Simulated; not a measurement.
The cell is a computed one, relaxed with DFT PBE, scalar-relativistic, plane waves, PAW, from a structure search; it needn't be the ground state.

Space group Cmc2_1 (No. 36). a = 3.162 Å, b = 11.229 Å, c = 5.005 Å, α = 90.00°, β = 90.00°, γ = 90.00°
| atom | site | symmetry | x | y | z |
| --- | --- | --- | --- | --- | --- |
| Mo | 4a | m.. | 0.0000 | 0.5935 | 0.9990 |
| P | 4a | m.. | 0.0000 | 0.9306 | 0.1174 |
| P | 4a | m.. | 0.0000 | 0.7980 | 0.8006 |

Kinematic powder pattern with Cu Kα radiation (1.5418 Å), neutral-atom form factors and the Lorentz–polarisation factor, no thermal motion; peaks from 8° to 90° over 1 % of the strongest.

**Question.** What powder pattern does it give?

**Answer.** The strongest line lies at 41.51°.

```csv
2θ (°),d (Å),I (%)
15.79,5.614,22
23.82,3.736,72
29.35,3.043,18
31.88,2.807,15
34.49,2.600,70
35.88,2.502,16
36.71,2.448,28
39.42,2.286,20
41.51,2.175,100
47.01,1.933,39
48.65,1.871,13
48.75,1.868,14
49.80,1.831,25
52.18,1.753,6.3
52.67,1.738,6.7
53.28,1.719,5.7
57.64,1.599,20
58.37,1.581,16
60.88,1.522,1.2
61.91,1.499,11
62.90,1.478,13
63.60,1.463,2.4
63.95,1.456,9.0
65.03,1.434,3.9
66.63,1.404,1.1
68.07,1.377,3.2
68.18,1.375,9.0
68.33,1.373,14
69.56,1.351,5.4
70.45,1.337,4.4
70.97,1.328,7.7
72.73,1.300,6.1
76.06,1.251,2.1
76.74,1.242,6.4
79.34,1.208,6.4
79.41,1.207,6.5
82.09,1.174,3.5
83.25,1.161,1.8
83.54,1.157,11
84.84,1.143,1.7
85.98,1.131,10
86.58,1.124,13
86.72,1.123,2.6
```

One of the runs behind this, the PBE cell relaxation (6 atoms in its input), took 2 min of wall time on one thread of Intel Xeon at 2.7 GHz, with a peak memory of 0.57 GiB. Launch command: `dft run input.yaml --threads 1 --pin off --max-ram 2560MiB --backend cpu --events-out ev --progress --plain --runs-dir out`. The host was shared, and the program was a development build.
